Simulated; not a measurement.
**PtSe2 monolayer (1T) under biaxial strain in the plane of the sheet**

Wanted: the shifts of the zone-centre modes of PtSe2 monolayer (1T) with strain.

Method: DFT PBE, scalar-relativistic, plane waves, PAW; PAW set soft_1.

Most raw output is cut from this account.

**1. The structure**

The cell holds 3 atoms: 1 Pt and 2 Se. Its edges and angles: a = 3.650 Å, b = 3.650 Å, c = 29.927 Å, α = 90.0°, β = 90.0°, γ = 120.0°. Vacuum lies along c. The height across the vacuum is the one that the program set for its solve, not the one typed.

**2. A rough relaxation first**

The start is far from rest, so a relaxation with loose tolerances brings it close first. The program lengthens the typed cell of 20.0 Å along the normal to 29.9 Å, as its cut-off of the electrostatics needs, and moves no atom.

input.yaml

```yaml
crystal:
  lattice:
    - [3.65, 0.0, 0.0]
    - [-1.825, 3.16099, 0.0]
    - [0.0, 0.0, 20.0]
  atoms:
    - { symbol: Pt, position: [0.0, 0.0, 0.5] }
    - { symbol: Se, position: [0.333333, 0.666667, 0.57659] }
    - { symbol: Se, position: [0.666667, 0.333333, 0.42341] }
  periodic: [true, true, false]
kpoints:
  mp_grid: { grid: [6, 6, 1] }
hamiltonian:
  xc: pbe
  pseudopotentials: { kind: paw, paw: { folder: soft_1 } }
scf:
  occupations: { method: gaussian, width: 0.1 }
output:
  forces: true
  stress: true
  eigenvalues: true
relax:
  adjacent_minimum: "off"
  f_tol: 0.05
  max_steps: 80
  cell: { stress_2d_tol: 0.02 }
```

Command:

```sh
dft run input.yaml --threads 4 --pin off --max-ram 16384MiB --backend cpu --events-out ev --progress --plain --runs-dir out
```

The job ended after 7.7 s (4 threads of Arm Neoverse V2, shared host; peak memory 0.69 GiB).

Relaxation path:

| step | energy less that of the first step (eV) | largest force component (eV/Å) | volume (Å³) |
| --- | --- | --- | --- |
| 1 | 0.0000 | 1.6676 | 345.29 |
| 2 | -0.2981 | 0.2810 | 346.18 |
| 3 | -0.3477 | 0.0559 | 360.28 |
| 4 | -0.3502 | 0.0097 | 364.50 |
| 5 | -0.3502 | 0.0004 | 364.53 |
| 6* | -0.3510 | 0.0002 | 364.53 |

Relaxation steps marked * repeat the geometry before them on a plane-wave basis chosen anew for their cell, so energy and pressure can jump there.

The run keeps the 12 symmetry operations that it works with, so distortions that break them were not tested.

| cell as run | before | after | change |
| --- | --- | --- | --- |
| a (Å) | 3.650 | 3.750 | +2.7 % |
| b (Å) | 3.650 | 3.750 | +2.7 % |

The atoms that moved most (Å, along periodic axes as changes of fractional coordinates times the final cell, across vacuum about the mean position):

| atom | dx | dy | dz | length |
| --- | --- | --- | --- | --- |
| Se2 | 0.000 | 0.000 | -0.226 | 0.226 |
| Se3 | 0.000 | 0.000 | 0.226 | 0.226 |

The relaxed structure:

```xyz
3
Lattice="3.7503 0.0000 0.0000 -1.8752 3.2479 0.0000 0.0000 0.0000 29.9272" Properties=species:S:1:pos:R:3
Pt    0.0000    0.0000   10.0000
Se    0.0000    2.1652   11.3057
Se    1.8752    1.0826    8.6943
```

A gap read on the k-mesh alone can miss the band edges.

Numbers from this step:

```yaml
gap_on_the_k_mesh: 1.670 eV
area_per_atom: 4.06 Å²
```

The relaxation ends with a largest force component of 2.2e-4 eV/Å.

**3. Bringing the structure to rest**

Harmonic phonons are second derivatives at a point where the forces vanish, and they are wanted at zero stress, so atoms and cell are relaxed first.

input.yaml

```yaml
crystal:
  lattice:
    - [3.7503094601, 0.0, 0.0]
    - [-1.87515473, 3.2478632645, 0.0]
    - [0.0, 0.0, 29.9272]
  atoms:
    - { symbol: Pt, position: [0.0, 0.0, 0.3341441899] }
    - { symbol: Se, position: [0.3333333333, 0.6666666667, 0.3777740492] }
    - { symbol: Se, position: [0.6666666667, 0.3333333333, 0.2905143306] }
  periodic: [true, true, false]
kpoints:
  mp_grid: { grid: [9, 9, 1] }
hamiltonian:
  xc: pbe
  pseudopotentials: { kind: paw, paw: { folder: soft_1 } }
scf:
  occupations: { method: gaussian, width: 0.02 }
output:
  forces: true
  stress: true
  eigenvalues: true
  write_density: true
  write_potential: true
  elf: true
  volumetric_format: npy
relax:
  adjacent_minimum: "off"
  f_tol: 0.005
  max_steps: 80
  cell: { stress_2d_tol: 0.02 }
```

The job ended after 9.1 s (4 threads; peak memory 0.76 GiB; 33 s of CPU time).

Little changed from the start: no atom moved by 0.005 Å and no cell edge by 0.1 %.

This step gave:

* gap on the k-mesh: 1.390 eV
* area per atom: 4.056 Å²

Electrostatic potential energy in the ac plane at fractional y = 0.000, with atoms of Pt within 0.2 Å of it. With pseudopotentials it is smooth inside the atoms' cores, unlike the true potential.

Ten even steps from '_' (-15 eV) to '@' (0 eV), each cell a mean:
```
@@@@@@@@@@@@@@@@@@@@@@@@@@@@
@@@@@@@@@@@@@@@@@@@@@@@@@@@@
@@@@@@@@@@@@@@@@@@@@@@@@@@@@
@@@@@@@@@@@@@@@@@@@@@@@@@@@@
@@@@@@@@@@@@@@@@@@@@@@@@@@@@
@@@@@@@@@@@@@@@@@@@@@@@@@@@@
@@@@@@@@@@@@@@@@@@@@@@@@@@@@
@@@@@@@@@@@@@@@@@@@@@@@@@@@@
@@@@@@@@@@@@@@@@@@@@@@@@@@@@
@@@@@@@@@@@@@@@@@@@@@@@@@@@@
@@@@@@@@@@@@@@@@@@@@@@@@@@@@
@@@@@@@@@@@@@@@@@@@@@@@@@@@@
@@@@@@@@@@@@@@@@@@@@@@@@@@@@
@@@@@@@@@@@@@@@@@@@@@@@@@@@@
%%%%%%%%####**++**##%%%%%%%%
______..==**********--..____
....::--++****++****==::....
@@@@@@%%%%##****####%%@@@@@@
@@@@@@@@@@@@@@@@@@@@@@@@@@@@
@@@@@@@@@@@@@@@@@@@@@@@@@@@@
@@@@@@@@@@@@@@@@@@@@@@@@@@@@
@@@@@@@@@@@@@@@@@@@@@@@@@@@@
@@@@@@@@@@@@@@@@@@@@@@@@@@@@
@@@@@@@@@@@@@@@@@@@@@@@@@@@@
```
Columns run along a (3.7 Å; values clipped at the 3rd and 97th percentile), rows up along c (29.9 Å). Atoms in or near the plane, at fractional coordinates: Pt at (0.00, 0.33).

ELF in the ac plane at fractional y = 0.000, with atoms of Pt within 0.2 Å of it. It is the smooth field of the valence electrons, not physical close to the nuclei.

Ten even steps from '0' (0.00) to '9' (0.66), each cell a mean:
```
00000000000000
00000000000000
00000000000000
00000000000000
00000000000000
00000000000000
00000000000000
00000000000000
00000000000000
00000000000000
00000000000000
00000000000000
00000000000000
00001345421000
22236899985322
87655555554568
76555666665567
11135899975211
00001233210000
00000000000000
00000000000000
00000000000000
00000000000000
00000000000000
```
Columns run along a (3.7 Å), rows up along c (29.9 Å). Atoms in or near the plane, at fractional coordinates: Pt at (0.00, 0.33).

Valence density in the ac plane at fractional y = 0.000, with atoms of Pt within 0.2 Å of it. It is the smooth field of the valence electrons, not physical close to the nuclei.

Ten steps, logarithmic in the rise over the least value, from '_' (0.00 × 1e0 e/Å³) to '@' (6.53 × 1e0 e/Å³), each cell a mean:
```
____________________________
____________________________
____________________________
____________________________
____________________________
____________________________
____________________________
____________________________
____________________________
____________________________
____________________________
____________________________
____________________________
____________________________
::::::::::--------::::::::::
@@@@%%**==----------==**%%@@
@@%%##++==----------==**##%%
........::::::::::::::......
____________________________
____________________________
____________________________
____________________________
____________________________
____________________________
```
Columns run along a (3.7 Å), rows up along c (29.9 Å). Atoms in or near the plane, at fractional coordinates: Pt at (0.00, 0.33).

**4. Tight relaxation**

Phonons need small forces and stress, so the relaxation is finished with tight tolerances on 9×9×1 k points.

input.yaml, the sections that differ from step 3:

```yaml
crystal:
  lattice:
    - [3.7485271296, 0.0, 0.0]
    - [-1.8742635648, 3.246319721, 0.0]
    - [0.0, 0.0, 29.9272]
  atoms:
    - { symbol: Pt, position: [0.0, 0.0, 0.3341441899] }
    - { symbol: Se, position: [0.3333333333, 0.6666666667, 0.3778475373] }
    - { symbol: Se, position: [0.6666666667, 0.3333333333, 0.2904408425] }
  periodic: [true, true, false]
scf:
  occupations: { method: fixed }
relax:
  adjacent_minimum: "off"
  f_tol: 0.001
  max_steps: 60
  cell: { stress_2d_tol: 0.002 }
# kpoints, hamiltonian, output: as in step 3
```

It took 11 s on 4 threads; peak memory 0.76 GiB; 41 s of CPU time.

Little changed from the start: no atom moved by 0.005 Å and no cell edge by 0.1 %.

ELF in the ac plane at fractional y = 0.000, with atoms of Pt within 0.2 Å of it. It is the smooth field of the valence electrons, not physical close to the nuclei.

Values, 24 rows by 14 columns, each cell a mean:
```
0.00 0.00 0.00 0.00 0.00 0.00 0.00 0.00 0.00 0.00 0.00 0.00 0.00 0.00
0.00 0.00 0.00 0.00 0.00 0.00 0.00 0.00 0.00 0.00 0.00 0.00 0.00 0.00
0.00 0.00 0.00 0.00 0.00 0.00 0.00 0.00 0.00 0.00 0.00 0.00 0.00 0.00
0.00 0.00 0.00 0.00 0.00 0.00 0.00 0.00 0.00 0.00 0.00 0.00 0.00 0.00
0.00 0.00 0.00 0.00 0.00 0.00 0.00 0.00 0.00 0.00 0.00 0.00 0.00 0.00
0.00 0.00 0.00 0.00 0.00 0.00 0.00 0.00 0.00 0.00 0.00 0.00 0.00 0.00
0.00 0.00 0.00 0.00 0.00 0.00 0.00 0.00 0.00 0.00 0.00 0.00 0.00 0.00
0.00 0.00 0.00 0.00 0.00 0.00 0.00 0.00 0.00 0.00 0.00 0.00 0.00 0.00
0.00 0.00 0.00 0.00 0.00 0.00 0.00 0.00 0.00 0.00 0.00 0.00 0.00 0.00
0.00 0.00 0.00 0.00 0.00 0.00 0.00 0.00 0.00 0.00 0.00 0.00 0.00 0.00
0.00 0.00 0.00 0.00 0.00 0.00 0.00 0.00 0.00 0.00 0.00 0.00 0.00 0.00
0.00 0.00 0.00 0.00 0.00 0.00 0.00 0.00 0.00 0.00 0.00 0.00 0.00 0.00
0.00 0.00 0.00 0.00 0.01 0.01 0.02 0.02 0.02 0.01 0.00 0.00 0.00 0.00
0.01 0.01 0.02 0.05 0.12 0.22 0.31 0.33 0.29 0.19 0.10 0.03 0.01 0.01
0.15 0.14 0.16 0.25 0.42 0.57 0.65 0.66 0.63 0.54 0.38 0.21 0.15 0.14
0.56 0.52 0.44 0.36 0.33 0.35 0.35 0.34 0.35 0.35 0.33 0.38 0.46 0.53
0.50 0.45 0.38 0.33 0.36 0.43 0.44 0.44 0.44 0.41 0.35 0.34 0.40 0.47
0.09 0.09 0.11 0.21 0.37 0.54 0.63 0.65 0.61 0.50 0.33 0.17 0.10 0.09
0.00 0.00 0.01 0.03 0.07 0.14 0.21 0.23 0.19 0.12 0.06 0.02 0.01 0.00
0.00 0.00 0.00 0.00 0.00 0.01 0.01 0.01 0.01 0.00 0.00 0.00 0.00 0.00
0.00 0.00 0.00 0.00 0.00 0.00 0.00 0.00 0.00 0.00 0.00 0.00 0.00 0.00
0.00 0.00 0.00 0.00 0.00 0.00 0.00 0.00 0.00 0.00 0.00 0.00 0.00 0.00
0.00 0.00 0.00 0.00 0.00 0.00 0.00 0.00 0.00 0.00 0.00 0.00 0.00 0.00
0.00 0.00 0.00 0.00 0.00 0.00 0.00 0.00 0.00 0.00 0.00 0.00 0.00 0.00
```
Columns run along a (3.7 Å), rows up along c (29.9 Å). Atoms in or near the plane, at fractional coordinates: Pt at (0.00, 0.33).

Electrostatic potential energy in the ac plane at fractional y = 0.000, with atoms of Pt within 0.2 Å of it. With pseudopotentials it is smooth inside the atoms' cores, unlike the true potential.

Ten even steps from '_' (-15 eV) to '@' (0 eV), each cell a mean:
```
@@@@@@@@@@@@@@@@@@@@@@@@@@@@
@@@@@@@@@@@@@@@@@@@@@@@@@@@@
@@@@@@@@@@@@@@@@@@@@@@@@@@@@
@@@@@@@@@@@@@@@@@@@@@@@@@@@@
@@@@@@@@@@@@@@@@@@@@@@@@@@@@
@@@@@@@@@@@@@@@@@@@@@@@@@@@@
@@@@@@@@@@@@@@@@@@@@@@@@@@@@
@@@@@@@@@@@@@@@@@@@@@@@@@@@@
@@@@@@@@@@@@@@@@@@@@@@@@@@@@
@@@@@@@@@@@@@@@@@@@@@@@@@@@@
@@@@@@@@@@@@@@@@@@@@@@@@@@@@
@@@@@@@@@@@@@@@@@@@@@@@@@@@@
@@@@@@@@@@@@@@@@@@@@@@@@@@@@
@@@@@@@@@@@@@@@@@@@@@@@@@@@@
%%%%%%%%####**++**##%%%%%%%%
______..==**********--..____
....::--++****++****==::....
@@@@@@%%%%##****####%%@@@@@@
@@@@@@@@@@@@@@@@@@@@@@@@@@@@
@@@@@@@@@@@@@@@@@@@@@@@@@@@@
@@@@@@@@@@@@@@@@@@@@@@@@@@@@
@@@@@@@@@@@@@@@@@@@@@@@@@@@@
@@@@@@@@@@@@@@@@@@@@@@@@@@@@
@@@@@@@@@@@@@@@@@@@@@@@@@@@@
```
Columns run along a (3.7 Å; values clipped at the 3rd and 97th percentile), rows up along c (29.9 Å). Atoms in or near the plane, at fractional coordinates: Pt at (0.00, 0.33).

Valence density in the ac plane at fractional y = 0.000, with atoms of Pt within 0.2 Å of it. It is the smooth field of the valence electrons, not physical close to the nuclei.

Ten steps, logarithmic in the rise over the least value, from '0' (0.00 × 1e0 e/Å³) to '9' (6.53 × 1e0 e/Å³), each cell a mean:
```
00000000000000
00000000000000
00000000000000
00000000000000
00000000000000
00000000000000
00000000000000
00000000000000
00000000000000
00000000000000
00000000000000
00000000000000
00000000000000
00000000000000
22222333322222
99864333334689
98754333334678
11112222222111
00000000000000
00000000000000
00000000000000
00000000000000
00000000000000
00000000000000
```
Columns run along a (3.7 Å), rows up along c (29.9 Å). Atoms in or near the plane, at fractional coordinates: Pt at (0.00, 0.33).

The largest force component left is 0.30 meV/Å, within the tolerances set.

**5. Zone-centre response at rest**

Phonons follow from the second derivative of the energy, found here by linear response.

The modes at rest are the reference of the series.

input.yaml, the sections that differ from step 4:

```yaml
crystal:
  lattice:
    - [3.7481554773, 0.0, 0.0]
    - [-1.8740777386, 3.2459978606, 0.0]
    - [0.0, 0.0, 29.9272]
  atoms:
    - { symbol: Pt, position: [0.0, 0.0, 0.3341441899] }
    - { symbol: Se, position: [0.3333333333, 0.6666666667, 0.3778510869] }
    - { symbol: Se, position: [0.6666666667, 0.3333333333, 0.2904372929] }
  periodic: [true, true, false]
output:
  eigenvalues: true
phonons:
  method: dfpt
# kpoints, hamiltonian, scf: as in step 4
# relax: removed
```

Run time: 53 s. Hardware: 4 threads; peak memory 1.4 GiB.

This step gave:

* sum-rule residual before enforcement: 2.03e-4 eV/Å²
* point group: -3m
* highest optical mode at the zone centre (no LO-TO term): 222.4 cm⁻¹
* lowest optical zone-centre mode: 170.2 cm⁻¹

Without the LO-TO term. Patterns of degenerate modes are one choice out of their space. The modes at Γ (shares of kinetic energy by element, %):

| mode | frequency (cm⁻¹) | symmetry | Pt % | Se % |
| --- | --- | --- | --- | --- |
| 1 | 0.0 | acoustic | 55 | 45 |
| 2 | 0.0 | acoustic | 55 | 45 |
| 3 | 0.0 | acoustic | 55 | 45 |
| 4 | 170.2 | Eg | 0 | 100 |
| 5 | 170.2 | Eg | 0 | 100 |
| 6 | 196.8 | A1g | 0 | 100 |
| 7 | 214.0 | Eu | 45 | 55 |
| 8 | 214.0 | Eu | 45 | 55 |
| 9 | 222.4 | A2u | 45 | 55 |

Displacements in mode 4 (170.2 cm⁻¹), the largest set to 1:
```
Pt1  0.00  0.00  0.00
Se2 -0.44 -1.00  0.00
Se3  0.44  1.00  0.00
```

Displacements in mode 7 (214.0 cm⁻¹), the largest set to 1:
```
Pt1  0.00  0.81  0.00
Se2  0.00 -1.00  0.00
Se3  0.00 -1.00  0.00
```

Before it was imposed, the acoustic sum rule was missed by 2.0e-4 eV/Å². Small misses are needed for a sound result but don't prove that mesh and cutoff are converged. The lowest optical mode is real, 170 cm⁻¹.

**6. Relaxation of a member: biaxial strain of +5 % in the plane of the sheet**

The cell takes a biaxial strain of +5 % in the plane of the sheet. The cell is held, and the atoms relax in it.

input.yaml

```yaml
crystal:
  lattice:
    - [3.9355632511, 0.0, 0.0]
    - [-1.9677816256, 3.4082977536, 0.0]
    - [0.0, 0.0, 29.9272]
  atoms:
    - { symbol: Pt, position: [0.0, 0.0, 0.3341441899] }
    - { symbol: Se, position: [0.3333333333, 0.6666666667, 0.3751574836] }
    - { symbol: Se, position: [0.6666666667, 0.3333333333, 0.2931308962] }
  periodic: [true, true, false]
kpoints:
  mp_grid: { grid: [9, 9, 1] }
hamiltonian:
  xc: pbe
  pseudopotentials: { kind: paw, paw: { folder: soft_1 } }
scf:
  occupations: { method: gaussian, width: 0.02 }
output:
  forces: true
  stress: true
  eigenvalues: true
relax:
  adjacent_minimum: "off"
  f_tol: 0.001
  max_steps: 60
```

It took 9.1 s on 4 threads; peak memory 0.73 GiB.

Step by step:

| step | energy less that of the first step (eV) | largest force component (eV/Å) |
| --- | --- | --- |
| 1 | 0.0000 | 0.1879 |
| 2 | 0.0050 | 0.2927 |
| 3 | -0.0037 | 0.0037 |
| 4 | -0.0037 | 0.0001 |

Relaxation step 2 was tried and not accepted.

Forces are held to the 12 operations that the run works with; a distortion that breaks them can't arise in this run.

The atoms that moved most (Å):

| atom | dx | dy | dz | length |
| --- | --- | --- | --- | --- |
| Se2 | 0.000 | 0.000 | -0.020 | 0.020 |
| Se3 | 0.000 | 0.000 | 0.020 | 0.020 |

The relaxed structure:

```cif
data_structure
_symmetry_space_group_name_H-M 'P 1'
_symmetry_Int_Tables_number 1
_cell_length_a 3.9356
_cell_length_b 3.9356
_cell_length_c 29.9272
_cell_angle_alpha 90.000
_cell_angle_beta 90.000
_cell_angle_gamma 120.000
_cell_volume 401.43
loop_
_atom_site_label
_atom_site_type_symbol
_atom_site_fract_x
_atom_site_fract_y
_atom_site_fract_z
_atom_site_occupancy
Pt1 Pt 0.00000 0.00000 0.33414 1
Se2 Se 0.33333 0.66667 0.37450 1
Se3 Se 0.66667 0.33333 0.29379 1
```

Numbers from this step:

```
gap on the k-mesh : 1.055 eV
area per atom     : 4.471 Å²
```

The largest force component left is 0.054 meV/Å.

**7. Modes of this member: biaxial strain of +5 % in the plane of the sheet**

The zone-centre modes follow for biaxial strain of +5 % in the plane of the sheet.

input.yaml, the sections that differ from step 6:

```yaml
crystal:
  lattice:
    - [3.9355632511, 0.0, 0.0]
    - [-1.9677816256, 3.4082977536, 0.0]
    - [0.0, 0.0, 29.9272]
  atoms:
    - { symbol: Pt, position: [0.0, 0.0, 0.3341441899] }
    - { symbol: Se, position: [0.3333333333, 0.6666666667, 0.3744966084] }
    - { symbol: Se, position: [0.6666666667, 0.3333333333, 0.2937917714] }
  periodic: [true, true, false]
scf:
  occupations: { method: fixed }
output:
  eigenvalues: true
phonons:
  method: dfpt
# kpoints, hamiltonian: as in step 6
# relax: removed
```

Elapsed: 54 s, on 4 threads; peak memory 1.5 GiB.

Numbers from this step:

* sum-rule residual before enforcement: 9.68e-5 eV/Å²
* highest optical mode at the zone centre (no LO-TO term): 212.4 cm⁻¹
* lowest optical zone-centre mode: 161.2 cm⁻¹

Without the LO-TO term. Patterns of degenerate modes are one choice out of their space. Modes at Γ, with each element's share of the kinetic energy:

| mode | frequency (cm⁻¹) | symmetry | Pt % | Se % |
| --- | --- | --- | --- | --- |
| 1 | 0.0 | acoustic | 55 | 45 |
| 2 | 0.0 | acoustic | 55 | 45 |
| 3 | 0.0 | acoustic | 55 | 45 |
| 4 | 161.2 | Eg | 0 | 100 |
| 5 | 161.2 | Eg | 0 | 100 |
| 6 | 181.9 | A1g | 0 | 100 |
| 7 | 182.5 | Eu | 45 | 55 |
| 8 | 182.5 | Eu | 45 | 55 |
| 9 | 212.4 | A2u | 45 | 55 |

The lowest optical mode is real, 161 cm⁻¹, and the highest lies at 212.4 cm⁻¹.

For the highest optical mode at the zone centre (no LO-TO term), step 5 gave 222 cm⁻¹; this run, with strain 5 %, gives 212 cm⁻¹ (-5 %).

(Continued in part 2 of 2.)

[Logs are printed without paths, hosts, clocks, repeated set-up lines and the standing remarks that a program may print on its own settings, such as how far it seeks lower states.]

[Hosts, paths, dates, database ids (printed as entryN), source tags and the programs' standing remarks are cut or masked in the printed files.]
